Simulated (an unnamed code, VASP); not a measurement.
# SrO in two plane-wave programs

One calculation is typed for both programs; each brings its own data sets. How far apart do they land? The cell is taken from a series of runs on this material, whose earlier steps may have relaxed, scaled, displaced or heated it; both programs get it as it stands.

Calculated with the unnamed code; plane waves, with VASP 6.6.1 beside it; HSE06.

## (1) Set-up

The structure is tetragonal, space group I4/mmm (No. 139). The conventional cell has a = 3.695 Å, b = 3.695 Å, c = 5.071 Å, α = 90.00°, β = 90.00°, γ = 90.00°. Sr has 6 O at 2.54 to 2.61 Å nearest. Nearest to O lie 6 Sr at 2.54 to 2.61 Å. Farther neighbours and most contacts between anions are not listed.

## (2) VASP: single point, HSE06

A single point takes one fixed geometry, so differences don't come from the geometry; what else differs is listed under the comparison.

Lines of VASP's logs that name or quote its potential files are left out.

The run reads the wave functions of an earlier VASP run, which isn't shown here.

Input file INCAR:

```
SYSTEM = SrO
PREC = Accurate
ENCUT = 520
EDIFF = 1E-06
NELM = 100
ISMEAR = -1
SIGMA = 0.02
LREAL = .FALSE.
ALGO = Normal
LHFCALC = .TRUE.
AEXX = 0.25
GGA = PE
HFSCREEN = 0.208
LASPH = .TRUE.
NBANDS = 22
PRECFOCK = Fast
LORBIT = 11
LWAVE = .FALSE.
LCHARG = .FALSE.
KPAR = 8
ISIF = 2
```

Input file POSCAR:

```
SrO
1.0
    3.6946276800      0.0000000000      0.0000000000
    0.0000000000      3.6946276800      0.0000000000
    0.0000000000      0.0000000000      5.0706199232
Sr O
2 2
Direct
    0.0000000000      0.0000000000      0.0000000000
    0.5000000000      0.5000000000      0.5000000000
    0.0000000000      0.0000000000      0.5000000000
    0.5000000000      0.5000000000      0.0000000000
```

Input file KPOINTS:

```
Automatic mesh
0
Gamma
5 5 4
0 0 0
```

The projector-augmented-wave data sets are Sr_sv and O (PBE family, release 64).

Started as:

```bash
mpirun -np 8 vasp_std
```

Numbers of over 12 decimals in the logs are rounded to 6 here.

The log of the run:

```text
[banner, memory and clock lines left out]
running    8 mpi-ranks, on    1 nodes
 distrk:  each k-point on    1 cores,    8 groups
 distr:  one band on    1 cores,    1 groups

 POSCAR found type information on POSCAR SrO
 POSCAR found :  2 types and       4 ions
|                                                                             |
|           W    W    AA    RRRRR   N    N  II  N    N   GGGG   !!!           |
|           W    W   A  A   R    R  NN   N  II  NN   N  G    G  !!!           |
|           W    W  A    A  R    R  N N  N  II  N N  N  G       !!!           |
|           W WW W  AAAAAA  RRRRR   N  N N  II  N  N N  G  GGG   !            |
|           WW  WW  A    A  R   R   N   NN  II  N   NN  G    G                |
|           W    W  A    A  R    R  N    N  II  N    N   GGGG   !!!           |
|                                                                             |
|     For optimal performance we recommend to set                             |
|       NCORE = 2 up to number-of-cores-per-socket                            |
|     NCORE specifies how many cores store one orbital (NPAR=cpu/NCORE).      |
|     This setting can greatly improve the performance of VASP for DFT.       |
|     The default, NCORE=1 might be grossly inefficient on modern             |
|     multi-core architectures or massively parallel machines. Do your        |
|     Unfortunately you need to use the default for GW and RPA                |
|     calculations (for HF NCORE is supported but not extensively tested      |
|     yet).                                                                   |
|                                                                             |

 LDA part: xc-table for (Slater+PW92), standard interpolation
 found WAVECAR, reading the header
 POSCAR, INCAR and KPOINTS ok, starting setup
 FFT: planning ... GRIDC
 FFT: planning ... GRID_SOFT
 FFT: planning ... GRID
 reading WAVECAR
 the WAVECAR file was read successfully
 initial charge from wavefunction
 entering main loop
       N       E                     dE             d eps       ncg     rms          rms(c)
DAV:   1    -0.283533868872E+02   -0.28353E+02   -0.62822E-01   804   0.736E+00    0.350E+00
DAV:   2    -0.283520247463E+02    0.13621E-02   -0.57740E-02  1006   0.167E+00    0.175E+00
DAV:   3    -0.283496146380E+02    0.24101E-02   -0.12637E-02   888   0.752E-01    0.798E-01
DAV:   4    -0.283489633196E+02    0.65132E-03   -0.12647E-03   966   0.289E-01    0.450E-01
DAV:   5    -0.283486590851E+02    0.30423E-03   -0.61513E-04  1080   0.173E-01    0.270E-01
DAV:   6    -0.283485957265E+02    0.63359E-04   -0.73651E-05  1316   0.730E-02    0.157E-01
DAV:   7    -0.283485727441E+02    0.22982E-04   -0.27027E-05  1204   0.422E-02    0.848E-02
DAV:   8    -0.283485690503E+02    0.36938E-05   -0.10148E-05  1102   0.238E-02    0.482E-02
DAV:   9    -0.283485682327E+02    0.81756E-06   -0.22464E-06   794   0.137E-02
   1 F= -.28348568E+02 E0= -.28348568E+02  d E =-.780999E-12
```

OUTCAR, selected parts (step 2):

```text
ion  position               nearest neighbor table
   1  0.000  0.000  0.000-   3 2.54   3 2.54   4 2.61   4 2.61   4 2.61   4 2.61   2 3.64   2 3.64
                             2 3.64   2 3.64   2 3.64   2 3.64   2 3.64   2 3.64
   2  0.500  0.500  0.500-   4 2.54   4 2.54   3 2.61   3 2.61   3 2.61   3 2.61   1 3.64   1 3.64
                             1 3.64   1 3.64   1 3.64   1 3.64   1 3.64   1 3.64
   3  0.000  0.000  0.500-   1 2.54   1 2.54   2 2.61   2 2.61   2 2.61   2 2.61
   4  0.500  0.500  0.000-   2 2.54   2 2.54   1 2.61   1 2.61   1 2.61   1 2.61

  LATTYP: Found a simple tetragonal cell.
 ALAT       =     3.6946276800
 C/A-ratio  =     1.3724305566

 Subroutine GETGRP returns: Found 16 space group operations
 (whereof 16 operations were pure point group operations)

The static configuration has the point symmetry D_4h.

 Found     18 irreducible k-points:

   k-points           NKPTS =     18   k-points in BZ     NKDIM =    100   number of bands    NBANDS=     22

   dimension x,y,z NGX =    28 NGY =   28 NGZ =   40
   dimension x,y,z NGXF=    56 NGYF=   56 NGZF=   80

   ENCUT  =  520.0 eV  38.22 Ry    6.18 a.u.   6.87  6.87  9.43*2*pi/ulx,y,z

   NELECT =      32.0000    total number of electrons

 k-points in reciprocal lattice and weights: Automatic mesh
   0.00000000  0.00000000  0.00000000       0.010
   0.20000000  0.00000000  0.00000000       0.040
   0.40000000  0.00000000  0.00000000       0.040
   0.20000000  0.20000000  0.00000000       0.040
   0.40000000  0.20000000  0.00000000       0.080
   0.40000000  0.40000000  0.00000000       0.040
   0.00000000  0.00000000  0.25000000       0.020
   0.20000000  0.00000000  0.25000000       0.080
   0.40000000  0.00000000  0.25000000       0.080
[...]
0.40000000  0.20000000  0.50000000       0.080
   0.40000000  0.40000000  0.50000000       0.040

  exchange ACFDT corr.  =         0.00000000  see jH, gK, PRB 81, 115126

 average (electrostatic) potential at core
       1 -32.3374       2 -32.3374       3 -64.5134       4 -64.5134

 E-fermi :   1.0415

 k-point     1 :       0.0000    0.0000    0.0000
  band No.  band energies     occupation
    ...
     12       0.3708      2.00000
     13       0.3708      2.00000
     14       0.4929      2.00000
     15       0.4929      2.00000
     16       0.5743      2.00000
     17       5.1873      0.00000
     18       5.8253      0.00000
     19       8.2737      0.00000
     20       8.2737      0.00000
     21       8.5011      0.00000
    ...

 k-point     2 :       0.2000    0.0000    0.0000
  band No.  band energies     occupation
    ...
     12      -0.2216      2.00000
     13       0.0539      2.00000
     14       0.1057      2.00000
     15       0.1124      2.00000
     16       0.4804      2.00000
     17       6.2014      0.00000
     18       6.9441      0.00000
     19       7.9218      0.00000
     20       8.6351      0.00000
     21       9.3051      0.00000
    ...

 k-point     3 :       0.4000    0.0000    0.0000
  band No.  band energies     occupation
    ...
     12      -1.0416      2.00000
     13      -0.4259      2.00000
     14      -0.4226      2.00000
     15       0.1238      2.00000
     16       0.2702      2.00000
     17       7.8889      0.00000
     18       8.3319      0.00000
     19       8.7189      0.00000
     20       8.7951      0.00000
     21       9.6711      0.00000
    ...

  Total       -0.6997470     -0.6997470      0.9879165      0.0000000     -0.0000000     -0.0000000
  in kB      -16.1975448    -16.1975448     22.8680115      0.0000000     -0.0000000     -0.0000000
  external PRESSURE =      -3.1756927 kB  Pullay stress =       0.0000000 kB

  energy-cutoff  :      520.00
  volume of cell :       69.22
      direct lattice vectors                 reciprocal lattice vectors
     3.694627680  0.000000000  0.000000000     0.270663267  0.000000000  0.000000000
     0.000000000  3.694627680  0.000000000     0.000000000  0.270663267  0.000000000
     0.000000000  0.000000000  5.070619923     0.000000000  0.000000000  0.197214545

 POSITION                                       TOTAL-FORCE (eV/Angst)
 -----------------------------------------------------------------------------------
      0.00000      0.00000      0.00000        -0.000000     -0.000000      0.000000
      1.84731      1.84731      2.53531        -0.000000     -0.000000      0.000000
      0.00000      0.00000      2.53531        -0.000000     -0.000000      0.000000
      1.84731      1.84731      0.00000         0.000000      0.000000      0.000000
 -----------------------------------------------------------------------------------
    total drift:                                0.000000     -0.000000      0.000001

  FREE ENERGIE OF THE ION-ELECTRON SYSTEM (eV)
  ---------------------------------------------------
  free  energy   TOTEN  =       -28.3485682327 eV

  energy  without entropy=      -28.3485682327  energy(sigma->0) =      -28.34856823

 total charge
# of ion       s       p       d       tot
------------------------------------------
    1        2.013   5.860   0.222   8.094
    2        2.013   5.860   0.222   8.094
    3        1.554   3.449   0.000   5.003
    4        1.554   3.449   0.000   5.003
--------------------------------------------------
tot          7.134  18.617   0.443  26.194

[... 3 further parts left out ...]
```

The run ends at a pressure of -0.32 GPa.

(Part 1 of 2 ends here.)

[Lines on the potential files, build, host, timing and source positions are cut from VASP's logs without a mark.]

[Logs are printed without paths, hosts, clocks, repeated set-up lines and the standing remarks that a program may print on its own settings, such as how far it seeks lower states.]

[Hosts, paths, dates, database ids (printed as entryN), source tags and the programs' standing remarks are cut or masked in the printed files.]

[VASP runs that did not converge can be left out without a line of their own.]
